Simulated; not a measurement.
Na$_{2}$Te: from a first guess to the relaxed fluorite type

First guess:

```yaml
crystal:
  lattice:
    - [0.00000, 3.48797, 3.48797]
    - [3.48797, 0.00000, 3.48797]
    - [3.48797, 3.48797, 0.00000]
  atoms:
    - { symbol: Te, position: [0.00000, 0.00000, 0.00000] }
    - { symbol: Na, position: [0.25000, 0.25000, 0.25000] }
    - { symbol: Na, position: [0.75000, 0.75000, 0.75000] }
```

Theory: DFT, PBE, PAW with the program's default frozen-core files, scalar-relativistic.

Cell and atoms relax within the symmetry of the start on a 9×9×9 k mesh with 0.03 eV Fermi–Dirac smearing.

The start is built from a prototype, known or not as a phase of this compound; the cutoff is 420 eV.

No spin–orbit coupling, which matters for the heavy atoms here.

Task: What is the pressure of the first guess?

Result: 3.93 GPa.

Task: What does it relax to?

Result: a = 7.329 Å, b = 7.329 Å, c = 7.329 Å, α = 90.00°, β = 90.00°, γ = 90.00° (conventional cell), 32.80 Å³ per atom:
```xyz
3
Lattice="0.0000 3.6644 3.6644 3.6644 0.0000 3.6644 3.6644 3.6644 0.0000" Properties=species:S:1:pos:R:3 pbc="T T T"
Te    0.0000    0.0000    0.0000
Na    1.8322    1.8322    1.8322
Na    5.4966    5.4966    5.4966
```

Task: How much energy does the relaxation release?

Result: 49 meV/atom.

Time and hardware: the run behind this (3 atoms in its input) took 18 s of wall time on one thread of Arm Neoverse V1, with a peak memory of 0.39 GiB. Launch command: `dft run input.yaml --threads 1 --pin off --max-ram 3072MiB --backend cpu --events-out ev --progress --plain --runs-dir out`. The host was shared, so the time is rough. The program was a development build.
